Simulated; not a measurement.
All numbers below come from an electronic-structure code, DFT PBE, scalar-relativistic, plane waves, PAW. All cells share a 420 eV cutoff and Γ-centred k meshes spaced at most about 0.3 Å⁻¹ (about 0.25 or finer for metals, 2π included). No spin polarisation in the final relaxations.

All energies are static (0 K, no zero-point motion). All come from trial cells, and lower structures may exist.

**Question.** Which of these relaxed structures of Zn₃Cd₂O₅ is the lowest in energy?
A.

```
Zn Cd O
1.0
    -1.62257    1.62257   11.08569
     1.62257   -1.62257   11.08569
     1.62257    1.62257  -11.08569
Zn Cd O
3 2 5
Direct
  0.90792 0.90792 0.00000
  0.50000 0.50000 0.00000
  0.09208 0.09208 0.00000
  0.69496 0.69496 0.00000
  0.30504 0.30504 0.00000
  0.80950 0.80950 0.00000
  0.40905 0.40905 0.00000
  0.00000 0.00000 0.00000
  0.59095 0.59095 0.00000
  0.19050 0.19050 0.00000
```

B.

```
Zn Cd O
1.0
    -1.69130    8.67650    2.37265
     1.69130   -8.67650    2.37265
     1.69130    8.67650   -2.37265
Zn Cd O
3 2 5
Direct
  0.78539 0.87679 0.90861
  0.37680 0.87680 0.50000
  0.96818 0.87679 0.09139
  0.58048 0.88551 0.69497
  0.19055 0.88551 0.30503
  0.89532 0.08565 0.80967
  0.55568 0.14490 0.41078
  0.14102 0.14102 0.00000
  0.73411 0.14490 0.58922
  0.27599 0.08565 0.19033
```

**Answer.** B. It has Zn and Cd ordered on zinc blende sites, space group Imm2 (No. 44); the next, A, with Zn and Cd ordered on rock salt sites, space group I4/mmm (No. 139), lies 108 meV/atom higher. Counting O atoms around Cd and Zn (those within 1.25 times the shortest such distance or 1.15 times the sum of covalent radii, 1.27 where that leaves under three; a plus sign parts nearer from farther groups; a slash parts the counts of unlike sites), the lowest has Zn 4, Cd 4 and the next has Zn 2+4/6, Cd 5+1.

Cells relaxed within their symmetry can be saddle points. The Imm2 cell of Zn3Cd2O5 came from shaking the I4/mmm one. Some structure types and database cells were kept out of the candidates from the start, so a known form may be missing.

Run times: of two of the runs behind this (PBE cell relaxation; inputs of 10 atoms), the shorter took 3.6 min of wall time and the longer 11 min, on 4 threads of Intel Xeon at 2.5 GHz (Skylake/Cascade Lake). Launch command: `dft run input.yaml --threads 4 --pin off --max-ram 8192MiB --backend cpu --events-out ev --progress --plain --runs-dir out`. The hosts were shared, so the times are rough. The program was a development build.
